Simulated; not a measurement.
AlN in the h-MgO structure: a relaxation of cell and atoms (PBEsol). It starts from a supercell of the PBEsol minimum, slightly strained and with each coordinate displaced at random by about 0.03 Å.

```yaml
crystal:
  lattice:
    - [6.6238068656, -0.0029242005, 0.0572787291]
    - [-3.3144358647, 5.6893051565, -0.015127936]
    - [0.0359173903, 0.0097832249, 4.1072486883]
  atoms:
    - { symbol: Al, position: [0.1631986079, 0.3276888816, 0.2355992113] }
    - { symbol: Al, position: [0.332247007, 0.1625334301, 0.7556024472] }
    - { symbol: "N", position: [0.3429051197, 0.1623516928, 0.2417799855] }
    - { symbol: "N", position: [0.1669216707, 0.3365360267, 0.7519213029] }
    - { symbol: Al, position: [0.1632818111, 0.8241329027, 0.254655716] }
    - { symbol: Al, position: [0.3272564443, 0.6564451044, 0.7635005148] }
    - { symbol: "N", position: [0.3391379648, 0.678502547, 0.2546960576] }
    - { symbol: "N", position: [0.1609610107, 0.8325092852, 0.769310671] }
    - { symbol: Al, position: [0.6638158232, 0.3353140459, 0.2539356132] }
    - { symbol: Al, position: [0.8411451539, 0.1644971953, 0.7545628182] }
    - { symbol: "N", position: [0.8226612827, 0.1648640209, 0.2534648915] }
    - { symbol: "N", position: [0.6731117476, 0.3367907626, 0.7599357718] }
    - { symbol: Al, position: [0.6668144111, 0.8291271221, 0.251024979] }
    - { symbol: Al, position: [0.8362293145, 0.6733636868, 0.7497140471] }
    - { symbol: "N", position: [0.8283121838, 0.6743213409, 0.2522976849] }
    - { symbol: "N", position: [0.6669503142, 0.8320042985, 0.7419188618] }
kpoints:
  mp_grid: { grid: [6, 6, 4] }
hamiltonian:
  xc: pbesol
scf:
  occupations: { method: fermi_dirac, width: 0.05 }
relax:
  f_tol: 0.01
  cell: {}
  max_steps: 120
output:
  write_density: true
  write_potential: true
  elf: true
  volumetric_format: npy
```

The trajectory has 7 recorded frames, each with positions in Å and forces in eV/Å. The last, and any step after a large change of cell, is solved on a basis re-selected at its cell; pressure is positive in compression.

Step 1: energy 0.0 meV/atom from step 1, largest force component 2.136 eV/Å, pressure +3.32 GPa
```xyz
16
Lattice="6.6238 -0.0029 0.0573 -3.3144 5.6893 -0.0151 0.0359 0.0098 4.1072" Properties=species:S:1:pos:R:3:forces:R:3 pbc="T T T"
Al    0.0034    1.8662    0.9721    0.1018    0.2558    0.9656
Al    1.6892    0.9311    3.1200    0.8014    0.4274   -0.2580
N     1.7419    0.9250    1.0102   -2.0356    0.0779    0.9348
N     0.0172    1.9215    3.0928    0.7405   -1.1182   -0.0877
Al   -1.6408    4.6908    1.0428   -0.5609    0.8034    0.0512
Al    0.0194    3.7412    3.1447    0.1525    2.1358   -0.6124
N     0.0067    3.8617    1.0553    0.0592   -1.9659   -0.0875
N    -1.6655    4.7435    3.1564    0.7021   -0.3772   -1.1029
Al    3.2947    1.9082    1.0759    0.7287    0.3695   -0.0174
Al    5.0535    0.9408    3.1449   -1.7987   -0.0572   -0.2587
N     4.9118    0.9380    1.0857    1.6528    0.3083   -0.1497
N     3.3696    1.9216    3.1547   -0.3128   -0.0727   -0.6061
Al    1.6778    4.7177    1.0567   -0.9778    0.9090    0.1457
Al    3.3341    3.8359    3.1170   -0.3361   -0.7761    0.1557
N     3.2606    3.8365    1.0735    1.4572   -0.7941    0.1724
N     1.6868    4.7388    3.0729   -0.3743   -0.1256    0.7552
```

Step 2: energy -28.3 meV/atom from step 1, largest force component 1.134 eV/Å, pressure +1.42 GPa
```xyz
16
Lattice="6.6214 -0.0027 -0.0294 -3.3131 5.7064 0.0089 -0.0179 -0.0042 4.1183" Properties=species:S:1:pos:R:3:forces:R:3 pbc="T T T"
Al   -0.0068    1.8809    1.0114    0.1087    0.1950    0.4208
Al    1.6543    0.9244    3.1199    0.1821    0.4284   -0.4439
N     1.6932    0.9425    1.0235   -1.0010   -0.1114    0.2179
N    -0.0242    1.9064    3.1285    0.4991   -0.6512   -0.4950
Al   -1.6527    4.7223    1.0069   -0.4598    0.4849    0.4436
Al   -0.0152    3.7620    3.1114   -0.0149    1.1255   -0.2426
N    -0.0112    3.8400    1.0223    0.1518   -1.1337    0.2997
N    -1.6955    4.7431    3.1082    0.5415   -0.1627   -0.1507
Al    3.2980    1.8990    1.0100    0.3503    0.3519    0.2063
Al    4.9741    0.9369    3.0832   -0.7674    0.0580   -0.1023
N     4.9379    0.9415    1.0165    0.6371    0.0985    0.1058
N     3.3098    1.9172    3.0860   -0.1087   -0.2802   -0.0488
Al    1.6588    4.7308    1.0535   -0.5618    0.6257   -0.2117
Al    3.2883    3.8221    3.0728   -0.1310   -0.4009    0.0244
N     3.2675    3.8285    1.0247    0.8830   -0.5282   -0.0461
N     1.6425    4.7465    3.0845   -0.3088   -0.0995    0.0227
```

Task: Estimate where the relaxation ends.

Result:
Step 3: energy -40.5 meV/atom from step 1, largest force component 0.024 eV/Å, pressure -0.52 GPa
```xyz
16
Lattice="6.6101 -0.0007 0.0009 -3.3056 5.7209 -0.0002 0.0006 0.0002 4.1438" Properties=species:S:1:pos:R:3:forces:R:3 pbc="T T T"
Al    0.0005    1.9029    1.0461   -0.0024   -0.0026    0.0077
Al    1.6529    0.9505    3.1176    0.0097   -0.0085    0.0101
N     1.6533    0.9499    1.0489   -0.0090    0.0120   -0.0087
N     0.0006    1.9023    3.1204   -0.0012    0.0148   -0.0082
Al   -1.6533    4.7641    1.0451    0.0052   -0.0093    0.0141
Al   -0.0010    3.8106    3.1190    0.0086   -0.0079    0.0031
N    -0.0007    3.8101    1.0480   -0.0066    0.0039   -0.0015
N    -1.6527    4.7636    3.1206   -0.0044    0.0054   -0.0120
Al    3.3053    1.9039    1.0468   -0.0019   -0.0072    0.0039
Al    4.9579    0.9503    3.1199   -0.0068   -0.0070    0.0022
N     4.9572    0.9502    1.0484    0.0053    0.0043   -0.0005
N     3.3055    1.9033    3.1207   -0.0017    0.0051   -0.0057
Al    1.6508    4.7641    1.0502    0.0128   -0.0105   -0.0242
Al    3.3043    3.8110    3.1187    0.0015   -0.0048    0.0104
N     3.3042    3.8109    1.0487   -0.0074    0.0067   -0.0048
N     1.6517    4.7634    3.1190   -0.0016    0.0053    0.0141
```

Step 4: energy -40.6 meV/atom from step 1, largest force component 0.002 eV/Å, pressure +0.02 GPa
```xyz
16
Lattice="6.6036 -0.0001 0.0009 -3.3019 5.7170 -0.0002 0.0006 0.0002 4.1403" Properties=species:S:1:pos:R:3:forces:R:3 pbc="T T T"
Al   -0.0001    1.9024    1.0464    0.0000    0.0001    0.0004
Al    1.6511    0.9498    3.1168   -0.0002    0.0001    0.0002
N     1.6508    0.9498    1.0468    0.0002    0.0000   -0.0003
N     0.0002    1.9024    3.1168    0.0001   -0.0001   -0.0006
Al   -1.6511    4.7608    1.0463    0.0003   -0.0001    0.0003
Al    0.0001    3.8083    3.1166   -0.0002    0.0000    0.0007
N    -0.0002    3.8083    1.0467    0.0000    0.0003   -0.0007
N    -1.6508    4.7609    3.1166    0.0001   -0.0002    0.0000
Al    3.3017    1.9023    1.0469   -0.0001   -0.0002    0.0006
Al    4.9529    0.9497    3.1172    0.0002    0.0003    0.0008
N     4.9526    0.9497    1.0473   -0.0003   -0.0001   -0.0009
N     3.3020    1.9023    3.1172    0.0002   -0.0002   -0.0003
Al    1.6508    4.7608    1.0466   -0.0003   -0.0001    0.0016
Al    3.3020    3.8082    3.1171    0.0001    0.0004    0.0004
N     3.3017    3.8082    1.0472   -0.0001    0.0000   -0.0008
N     1.6511    4.7608    3.1172    0.0000   -0.0001   -0.0013
```

Step 5: energy -41.0 meV/atom from step 1, largest force component 0.002 eV/Å, pressure +0.09 GPa
```xyz
16
Lattice="6.6036 -0.0001 0.0009 -3.3019 5.7170 -0.0002 0.0006 0.0002 4.1403" Properties=species:S:1:pos:R:3:forces:R:3 pbc="T T T"
Al   -0.0001    1.9024    1.0464    0.0000    0.0001    0.0004
Al    1.6511    0.9498    3.1168   -0.0003    0.0001    0.0002
N     1.6508    0.9498    1.0468    0.0003    0.0000   -0.0003
N     0.0002    1.9024    3.1168    0.0001   -0.0001   -0.0006
Al   -1.6511    4.7608    1.0463    0.0003   -0.0001    0.0003
Al    0.0001    3.8083    3.1166   -0.0001   -0.0001    0.0008
N    -0.0002    3.8083    1.0467    0.0001    0.0002   -0.0007
N    -1.6508    4.7609    3.1166    0.0001   -0.0001    0.0000
Al    3.3017    1.9023    1.0469   -0.0002   -0.0001    0.0006
Al    4.9529    0.9497    3.1172    0.0002    0.0002    0.0008
N     4.9526    0.9497    1.0473   -0.0002   -0.0001   -0.0009
N     3.3020    1.9023    3.1172    0.0002   -0.0001   -0.0003
Al    1.6508    4.7608    1.0466   -0.0003   -0.0002    0.0016
Al    3.3020    3.8082    3.1171    0.0000    0.0004    0.0004
N     3.3017    3.8082    1.0472   -0.0002    0.0000   -0.0008
N     1.6511    4.7608    3.1172    0.0000   -0.0001   -0.0012
```

Step 6: energy -41.0 meV/atom from step 1, largest force component 0.000 eV/Å, pressure 0.00 GPa
```xyz
16
Lattice="6.6030 0.0000 0.0000 -3.3015 5.7183 0.0000 0.0000 0.0000 4.1413" Properties=species:S:1:pos:R:3:forces:R:3 pbc="T T T"
Al   -0.0002    1.9029    1.0467    0.0000   -0.0001    0.0002
Al    1.6505    0.9498    3.1173    0.0000    0.0001    0.0000
N     1.6505    0.9498    1.0467    0.0000    0.0001    0.0000
N    -0.0002    1.9029    3.1174    0.0001   -0.0001   -0.0001
Al   -1.6510    4.7621    1.0467    0.0001   -0.0002    0.0001
Al   -0.0002    3.8090    3.1173    0.0000    0.0001    0.0001
N    -0.0002    3.8090    1.0467   -0.0001    0.0001   -0.0002
N    -1.6510    4.7621    3.1174    0.0000   -0.0001   -0.0001
Al    3.3013    1.9029    1.0467    0.0000   -0.0001    0.0001
Al    4.9520    0.9498    3.1173   -0.0001    0.0001    0.0002
N     4.9520    0.9498    1.0467    0.0000    0.0001   -0.0002
N     3.3013    1.9029    3.1174    0.0000   -0.0001   -0.0001
Al    1.6505    4.7621    1.0467    0.0000   -0.0001    0.0003
Al    3.3013    3.8090    3.1173    0.0000    0.0001    0.0002
N     3.3013    3.8090    1.0467    0.0000    0.0001   -0.0002
N     1.6506    4.7621    3.1174   -0.0001   -0.0001   -0.0002
```

Step 7: energy -41.0 meV/atom from step 1, largest force component 0.000 eV/Å, pressure 0.00 GPa
```xyz
16
Lattice="6.6030 0.0000 0.0000 -3.3015 5.7183 0.0000 0.0000 0.0000 4.1413" Properties=species:S:1:pos:R:3:forces:R:3 pbc="T T T"
Al   -0.0002    1.9029    1.0467    0.0000   -0.0002    0.0002
Al    1.6505    0.9498    3.1173    0.0000    0.0001    0.0000
N     1.6505    0.9498    1.0467    0.0000    0.0001    0.0000
N    -0.0002    1.9029    3.1174    0.0001   -0.0001   -0.0001
Al   -1.6510    4.7621    1.0467    0.0000   -0.0001    0.0001
Al   -0.0002    3.8090    3.1173    0.0000    0.0001    0.0001
N    -0.0002    3.8090    1.0467   -0.0001    0.0001   -0.0002
N    -1.6510    4.7621    3.1174    0.0000   -0.0001   -0.0001
Al    3.3013    1.9029    1.0467    0.0000   -0.0001    0.0001
Al    4.9520    0.9498    3.1173    0.0000    0.0001    0.0002
N     4.9520    0.9498    1.0467    0.0000    0.0001   -0.0002
N     3.3013    1.9029    3.1174    0.0000   -0.0001   -0.0001
Al    1.6505    4.7621    1.0467    0.0000   -0.0001    0.0003
Al    3.3013    3.8090    3.1173    0.0000    0.0002    0.0002
N     3.3013    3.8090    1.0467    0.0000    0.0001   -0.0002
N     1.6506    4.7621    3.1174    0.0000   -0.0001   -0.0002
```

In 5 steps the volume changed by +1.1 %; between the first SCF and the last, each on a basis chosen for its cell, the energy fell by 41.0 meV an atom. At the end: the symmetry is P6_3/mmc (No. 194, hexagonal); conventional cell a = 3.302 Å, c = 4.141 Å, 9.77 Å³ an atom. Al has 5 N at 1.91–2.07 Å; N has 5 Al at 1.91–2.07 Å.

It took 65 s on 1 × NVIDIA H100 80GB HBM3 with 2 threads of AMD EPYC 7R13 Processor (Zen 3) (shared host), load about 1.5 per core; peak host memory 1.1 GiB.

No spin polarisation. The prototype was imposed, so other structures may be more stable.
